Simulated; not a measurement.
Cold compression of Cu₂O (CdCl2 type)

```xyz
3
Lattice="1.3757 -0.7942 4.5964 0.0000 1.5885 4.5964 -1.3757 -0.7942 4.5964" Properties=species:S:1:pos:R:3 pbc="T T T"
O     0.0000    0.0000    0.0000
Cu    0.0000    0.0000    3.2669
Cu    0.0000    0.0000   10.5223
```

The cell comes from a relaxation on PAW files under the same functional, begun from a prototype that needn't be the stable phase.

Its volume is scaled, and at each volume shape and atoms are relaxed on PAW files; all methods then take that cell.

Computed with an electronic-structure code; functional PBEsol, scalar-relativistic. Settings: a Γ-centred 15×15×15 k mesh, Fermi–Dirac smearing of 0.05 eV, no spin polarisation. Methods: LAPW: all electrons, basis error target 0.5 meV/atom; PAW: frozen-core files, cutoff 420 eV.

Energies are extrapolated to zero smearing and count from the unscaled cell; pressure is positive in compression; gaps take the mesh and a band path. No temperature or zero-point motion is included.

The PAW files were made under PBE.

```
V/V0  V (Å³/atom)  P LAPW (GPa)  ΔE LAPW (eV/atom)  P PAW − LAPW (GPa)  ΔE PAW − LAPW (meV/atom)  space group  shortest distance (Å)
1.00        10.04         -0.04              0.000                0.03                       0.0         R-3m                      ?
0.90         9.04          21.6              0.061                0.03                       0.1         R-3m                      ?
0.50         5.02         586.5              4.743               -1.06                      -6.7         R-3m                  1.724
```

Question: Give the missing entry: row "0.90", column "shortest distance (Å)".

Answer: 2.019.

Question: Fill in "shortest distance (Å)" for the row "1.00".

Answer: 2.071.

Question: From the table, what is the rise of the enthalpy H = E + pV up to the last row, and how stiff is the crystal between the last two rows?

Answer: ΔH = 4.743 eV + (586.5 GPa × 5.02 Å³ + 0.04 GPa × 10.04 Å³) × 0.006242 eV/(GPa·Å³) = 23.13 eV/atom, of which pV makes 79 %. The mean bulk modulus there is −ΔP/Δln V = 961 GPa.

Question: How do the Löwdin populations by LAPW change from the unscaled cell to the last row?

Answer: O 2s 1.89 → 1.84, O 2p 5.09 → 5.19, Cu 3s 1.99 → 1.96 electrons an atom. These are projections on the shells that the free atoms fill; 0.30 e a cell lies outside them at the start and 0.32 e at the end.

Cost: 6 timed runs behind this (inputs of 3 atoms) took 29 s to 2.1 min of wall time each (median 74 s), on one thread of Intel Xeon Platinum 8488C (Sapphire Rapids). Launch command: `dft run input.yaml --threads 1 --pin off --max-ram 3072MiB --backend cpu --events-out ev --progress --plain --runs-dir out`. The hosts were shared, so the times are rough. The program was a development build.
